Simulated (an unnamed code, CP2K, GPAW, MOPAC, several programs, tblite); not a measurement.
## What each method gives for Hg₂SeO (ordering on zincblende)

Hg₂SeO as one 4-atom ordering (R3m) on the zincblende lattice, relaxed with r2SCAN in the unnamed code, was computed with several methods. Space group R3m (No. 160), trigonal; conventional cell a = 3.971 Å, c = 20.225 Å, 23.02 Å³ an atom. O has 4 Hg at 2.20–2.37 Å; Se has 4 Hg at 2.63–2.65 Å; Hg has 3 O at 2.37 Å and 1 Se at 2.65 Å; Hg has 1 O at 2.20 Å and 3 Se at 2.63 Å. The cell comes from a prototype generator: it can be a known phase or a hypothetical one. Spin polarisation is off.

```cif
data_structure
_symmetry_space_group_name_H-M 'R3m:H'
_symmetry_Int_Tables_number 160
_cell_length_a 3.9712
_cell_length_b 3.9712
_cell_length_c 20.2252
_cell_angle_alpha 90.000
_cell_angle_beta 90.000
_cell_angle_gamma 120.000
_cell_volume 276.22
loop_
_atom_site_label
_atom_site_type_symbol
_atom_site_symmetry_multiplicity
_atom_site_Wyckoff_symbol
_atom_site_fract_x
_atom_site_fract_y
_atom_site_fract_z
_atom_site_occupancy
O1 O 3 a 0.66667 0.33333 0.33290 1
Se1 Se 3 a 0.33333 0.66667 0.17223 1
Hg1 Hg 3 a 0.33333 0.66667 0.30333 1
Hg2 Hg 3 a 0.00000 0.00000 0.10821 1
```

Gaps and times are for a single point on this cell; volume and bulk modulus come from each method's own relaxation or energy curve at fixed shape, which is too stiff where a cell has free coordinates or axes. Times are rough, from shared hosts (Arm Neoverse V1), and each method has its own mesh and cell size. A double dagger marks a value from a curve with shape and coordinates held. A star marks a curve whose lowest point is an end point. PM6 (MOPAC), PM7 (MOPAC), GFN1-xTB (tblite), GFN2-xTB (tblite) treat a cluster of cells at its zone centre, which samples few k points: where these miss a band edge, the gap comes out too large for that reason alone. Gaps from k meshes are read at a limited set of points (mesh, symmetry points, PBE's band edges), so each method's own least gap may be somewhat smaller. xTB and the PM methods were fitted mostly to molecules, and can miss a solid's gap by electronvolts. Minimal bases can be far off for gaps. d marks a direct gap, i an indirect one (no mark: not told apart), a dash a value that wasn't computed or didn't pass its checks.

| method | kind | gap (eV) | own volume (Å³/atom) | bulk modulus (GPa) | atoms computed | processor time |
| --- | --- | --- | --- | --- | --- | --- |
| light PBE (260 eV and a coarse mesh) | light plane-wave | overlap 0.22 | – | – | 4 | 3.5 s |
| GFN1-xTB (tblite) | tight binding | 0 | 21.36‡ | 44‡ | 108 | – |
| PM7 (MOPAC) | semi-empirical | 0.92 | – | – | 108 | – |
| GFN2-xTB (tblite) | tight binding | 0 | – | – | 108 | – |
| PM6 (MOPAC) | semi-empirical | 3.07 | – | – | 108 | – |
| PBE | semilocal | overlap 0.19 | 24.09 | 56‡ | 4 | 22 s |
| PBE/single zeta (GPAW) | small basis | overlap 0.02 | – | – | 4 | – |
| PBE/SZV (CP2K) | small basis | overlap 0.06 | 25.68*‡ | 55*‡ | 4 | – |
| r2SCAN | semilocal | overlap 0.16 | 23.02 | 68‡ | 4 | 58 s |
| PBE/DZVP (CP2K) | small basis | overlap 0.17 | 24.29‡ | 56‡ | 4 | – |

Volumes against r2SCAN's: PBE +4.6 %.

With PBE and r2SCAN the bands overlap or touch, or nearly. Semilocal functionals can close a real gap, so this doesn't show a metal; small gaps of other methods may in turn close between the points read or with spin-orbit coupling, and the solid may be a semimetal.

Spin-orbit coupling is left out; in compounds of Pb, Bi, Tl or Hg it can lower a gap by up to about 1 eV, split its edges or invert the bands.
